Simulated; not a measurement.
## Zr3S2, before and after

This trial cell of Zr3S2 was written down by chemical analogy (I4/mmm, No. 139). Its size is a guess.

start.cif

```cif
data_structure
_symmetry_space_group_name_H-M 'P 1'
_symmetry_Int_Tables_number 1
_cell_length_a 8.2203
_cell_length_b 8.2203
_cell_length_c 8.2203
_cell_angle_alpha 155.773
_cell_angle_beta 155.773
_cell_angle_gamma 34.527
_cell_volume 93.43
loop_
_atom_site_label
_atom_site_type_symbol
_atom_site_fract_x
_atom_site_fract_y
_atom_site_fract_z
_atom_site_occupancy
Zr1 Zr 0.60500 0.60500 0.00000 1
Zr2 Zr 0.39500 0.39500 0.00000 1
Zr3 Zr 0.00000 0.00000 0.00000 1
S1 S 0.18000 0.18000 0.00000 1
S2 S 0.82000 0.82000 0.00000 1
```

Theory: DFT PBE, scalar-relativistic, plane waves, PAW. Cutoff 420 eV, Gaussian smearing, Γ-centred meshes. Cell and atoms relax first on a coarse mesh, the cell is then made exact in the group found at 0.06 to 0.08 Å, and last on a converged mesh; the steps can't lower the symmetry of their start. No spin polarisation.

end.cif

```cif
data_structure
_symmetry_space_group_name_H-M 'P 1'
_symmetry_Int_Tables_number 1
_cell_length_a 8.0486
_cell_length_b 8.0486
_cell_length_c 8.0486
_cell_angle_alpha 154.387
_cell_angle_beta 154.387
_cell_angle_gamma 36.538
_cell_volume 97.31
loop_
_atom_site_label
_atom_site_type_symbol
_atom_site_fract_x
_atom_site_fract_y
_atom_site_fract_z
_atom_site_occupancy
Zr1 Zr 0.62736 0.62736 0.00000 1
Zr2 Zr 0.37264 0.37264 0.00000 1
Zr3 Zr 0.00000 0.00000 0.00000 1
S1 S 0.17619 0.17619 0.00000 1
S2 S 0.82381 0.82381 0.00000 1
```

The symmetry stays I4/mmm (No. 139). The volume per atom grows by 4.1 %, from 18.7 to 19.5 Å³. The shortest distance goes from 2.71 Å (Zr–S) to 2.63 Å (Zr–S).

For Zr3S2, the volume per atom is 19.46 Å³, the density is 5.76 g/cm³ and the energy over the elements is −1.25 eV/atom. The gap on the 12×12×12 mesh of the 5-atom cell is 0 eV (a metal).

The zero of energy is the elements' standard structures at the same level; no fitted shifts are applied. It lies below the elements, which doesn't yet make it stable against other compounds or structures.

The last run used Gaussian smearing of 0.10 eV. The reference form of S is held partly by dispersion forces, which this level lacks. A later test with randomly moved atoms came back to the same energy, though modes that don't fit the test's cell weren't probed.

Wall times with 5 atoms in the input, where recorded: PBE single point, 8.6 s; PBE cell relaxation (2 runs), 17 to 63 s each. They ran on one thread of Intel Xeon 6975P-C (Granite Rapids). Launch command: `dft run input.yaml --threads 1 --pin off --max-ram 2560MiB --backend cpu --events-out ev --progress --plain --runs-dir out`. This isn't a like-for-like benchmark. The hosts were shared, and the program was a development build.
